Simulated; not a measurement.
**From HfSi to HfZn**

```yaml
crystal:
  lattice:
    - [3.30269, 0.00000, 0.00000]
    - [0.00000, 3.30269, 0.00000]
    - [0.00000, 0.00000, 3.30269]
  atoms:
    - { symbol: Si, position: [0.50000, 0.50000, 0.50000] }
    - { symbol: Hf, position: [0.00000, 0.00000, 0.00000] }
```

All energies were calculated with an electronic-structure code (r2SCAN; 500 eV; 10×10×10 Γ-centred mesh; fermi-dirac occupations of width 0.100 eV). Spin: none. Single points at fixed atoms.

Now every Si is replaced by Zn on the same fractional sites, and the cell goes from 18.01 to 17.44 Å³ an atom (a = 3.267 Å, b = 3.267 Å, c = 3.267 Å, α = 90.00°, β = 90.00°, γ = 90.00°; 10×10×10 Γ-centred mesh, fermi-dirac occupations of width 0.100 eV).

Give the results for both cells and read them.

The runs give:

```csv
quantity,HfSi,HfZn
pressure (GPa),-3.4,1.5
formation energy (eV/atom),-0.195,-0.234
```

Mean Bader charges in e: Si -1.20 becomes Zn -1.07; Hf +1.20 → +1.07. Zn is less electronegative than Si (Pauling 1.65 against 1.90); its site ends 0.14 e more positive, though valence and size count here beside electronegativity; the Hf atoms balance it. Neither shows a clear gap on its mesh.

Origins: HfSi, a known structure type with other elements put in, at an estimated volume; HfZn, a known structure type with other elements put in, at an estimated volume. An invented cell need not be a known compound.

Caveats: atoms and cells are not relaxed; pressure is positive in compression; a dash marks a value that doesn't apply or isn't given.

Cost: of two timed runs behind this (inputs of 2 atoms), the shorter took 15 s of wall time and the longer 16 s, on one thread (processor not recorded). The program was a development build.
